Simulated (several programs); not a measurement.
## SnS (zincblende) from semi-empirical methods to plane-wave DFT

Zincblende SnS, relaxed with r2SCAN in the unnamed code, was computed with several methods. The symmetry is F-43m (No. 216, cubic); a = 6.480 Å in the conventional setting, 34.02 Å³ an atom. Sn is surrounded by 4 S at 2.81 Å; S is surrounded by 4 Sn at 2.81 Å. Simulation only: spin-unpolarised, and no claim that this is the phase found in nature.

Space group F-43m (No. 216). a = 6.480 Å, b = 6.480 Å, c = 6.480 Å, α = 90.00°, β = 90.00°, γ = 90.00°
```csv
atom,site,symmetry,x,y,z
Sn,4a,-43m,0.0000,0.0000,0.0000
S,4d,-43m,0.2500,0.2500,0.7500
```

Gaps and times are for a single point on this cell; volume and bulk modulus come from each method's own relaxation or energy curve at fixed shape. Times are rough, from shared hosts (Arm Neoverse V2), and each method has its own mesh and cell size. PM6 (MOPAC), PM7 (MOPAC), GFN1-xTB (tblite), GFN2-xTB (tblite) treat a cluster of cells at its zone centre, which samples few k points: where these miss a band edge, the gap comes out too large for that reason alone. Gaps from k meshes are read at a limited set of points (mesh, symmetry points, PBE's band edges), so each method's own least gap may be somewhat smaller. xTB and the PM methods were fitted mostly to molecules, and can miss a solid's gap by electronvolts. Minimal bases can be far off for gaps. Times of the plane-wave rungs are withheld (a dash), since they come from other jobs, hosts and meshes; the meshes of hybrids and Hartree-Fock don't converge their gaps to the digits shown. GLLB-SC's gap includes the derivative discontinuity. d marks a direct gap, i an indirect one (no mark: not told apart), a dash a value that wasn't computed or didn't pass its checks.

| method | kind | gap (eV) | own volume (Å³/atom) | bulk modulus (GPa) | atoms computed | processor time |
| --- | --- | --- | --- | --- | --- | --- |
| PBEsol | semilocal | – | 33.04 | – | 2 | – |
| light PBE (260 eV, its own mesh) | light plane-wave | 0.12 i | – | – | 2 | 0.81 s |
| GFN1-xTB (tblite) | tight binding | 1.03 | – | – | cluster | – |
| PBE/single zeta (GPAW) | small basis | 0.30 i | – | – | 2 | – |
| PBE/SZV (CP2K) | small basis | overlap 0.11 | 33.36 | 56 | 2 | – |
| PBE | semilocal | 0.10 i | 34.75 | 35 | 2 | – |
| GFN2-xTB (tblite) | tight binding | 1.23 | 33.02 | 39 | cluster | – |
| LDA | semilocal | overlap 0.02 | 31.93 | – | 2 | – |
| PM7 (MOPAC) | semi-empirical | 5.95 | – | – | cluster | – |
| PBE/DZVP (CP2K) | small basis | 0.01 | 35.31 | 35 | 2 | – |
| PM6 (MOPAC) | semi-empirical | 5.06 | – | – | cluster | – |
| r2SCAN | semilocal | 0.14 i | 34.02 | 38 | 2 | – |
| GLLB-SC (GPAW) | model potential | 0.68 | – | – | 2 | – |
| PBE+SOC | semilocal | 0.07 i | – | – | 2 | – |
| HSE06 | hybrid | 0.47 i | 34.14 | – | 2 | – |
| PBE0 | hybrid | 1.09 i | – | – | 2 | – |
| HSE06+SOC | hybrid | 0.43 i | – | – | 2 | – |

Against HSE06 (0.47 eV) and with closed or daggered gaps left aside, the nearest gap at the points sampled is that of HSE06+SOC (-0.04 eV) and the farthest that of PM7 (MOPAC) (+5.48 eV). HSE06 is only a yardstick of convenience, and nearness to it can be luck.

Volumes against r2SCAN's: PBEsol -2.9 %, PBE/SZV (CP2K) -1.9 %, PBE +2.1 %, GFN2-xTB (tblite) -2.9 %, LDA -6.1 %, PBE/DZVP (CP2K) +3.8 %, HSE06 +0.4 %.

Only the rows marked +SOC include spin-orbit coupling.
